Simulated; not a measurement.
An input for a plane-wave PAW code:

```yaml
crystal:
  lattice:
    - [3.9864315246, 0.0, 0.0]
    - [0.0, 3.9864315246, 0.0]
    - [0.0, 0.0, 3.9864315246]
  atoms:
    - { symbol: Ca, position: [0.0, 0.0, 0.0] }
    - { symbol: Sn, position: [0.5, 0.5, 0.5] }
    - { symbol: O, position: [0.0, 0.5, 0.5] }
    - { symbol: O, position: [0.5, 0.5, 0.0] }
    - { symbol: O, position: [0.5, 0.0, 0.5] }
basis:
  ecutwfc: 420
  ecutrho_ratio: 4
kpoints:
  mp_grid: { grid: [8, 8, 8] }
hamiltonian:
  xc: pbe
scf:
  occupations: { method: gaussian, width: 0.05 }
output:
  forces: true
  stress: true
  eigenvalues: true
```

Launched as:
```sh
dft run input.yaml --threads 4 --pin off --max-ram 7168MiB --backend cpu --events-out ev --progress --plain --runs-dir out
```

The compound is reported in the structure type of the start. The ideal cubic cell shuts out tilts of the octahedra, which such structures often take.

Problem. Before reading the output: what should come out?

Solution. Pressure 9.6 GPa, gap on the mesh 2.15 eV (PBE, scalar-relativistic).

What the program printed, in part:

```
Pseudopotentials: kind: paw
Pseudopotential: Ca, paw, valence charge 10, recommended cutoff 420 eV (normal), Ca.paw
Pseudopotential: Sn, paw, valence charge 14, recommended cutoff 420 eV (normal), Sn.paw
Pseudopotential: O, paw, valence charge 6, recommended cutoff 420 eV (normal), O.paw
Crystal: 5 atoms, lattice volume = 63.351 Å³
Basis set: ecut = 420 eV, 1237 PW (Γ), exchange–correlation on 54×54×54 points (8 copies of the dense FFT grid, shifted against one another)
Bands: 26, of which v1, the nominal top of the filled ones, is band 21 counted from 1 (20 counted from 0)
Symmetry: 48 space group operations
Space group: Pm-3m (ITA 221), of the structure as read, at distance tolerance 4.0e-5 Å
k-points: 35 of 512
Initial density: superposition of atomic densities (neutral atoms: chi_scale 0, normalization atom), corrected by the library's trained network
Initial wavefunctions: pseudopotential atomic-orbital guess
Functional: x = pbe(κ = 0.804, μ = 0.21951), c = pbe(β = 0.06672)
```

SCF trace (energy estimate counted from the last row):
```
iteration   ΔE (eV)  density residual (eV)
        1   1.2e-04                4.37e-4
        2  -2.9e-04                1.34e-4
        3  -4.4e-04                1.72e-5
        4  -1.0e-06                8.62e-6
        5     0.000                1.18e-6
        6     0.000                5.94e-8
```

```
SCF 1 converged in 6 iterations: F = -9546.077471 eV  dr2 = 5.94e-8
SCF converged after 6 iterations
Free energy (F): -9546.077471 eV
E sigma→0 (E₀):  -9546.077471 eV
Fermi energy:    10.364324 eV
--- Forces (eV/Å), atoms counted from 1 ---
  atom   1  Ca     0.00000000     0.00000000     0.00000000
  atom   2  Sn     0.00000000     0.00000000     0.00000000
  atom   3  O      0.00000000     0.00000000     0.00000000
  atom   4  O      0.00000000     0.00000000     0.00000000
  atom   5  O      0.00000000     0.00000000     0.00000000
--- Stress (GPa, compression-positive) ---
        9.613382       0.000000       0.000000
        0.000000       9.613382       0.000000
        0.000000       0.000000       9.613382
  P = ⅓ Tr σ = 9.6134 GPa (96.134 kbar)
```

It ran for 0.98 s on 4 threads of Arm Neoverse V1, with other jobs on the host, peak memory 0.33 GiB.

Semilocal functionals underestimate band gaps, commonly by a third or more.
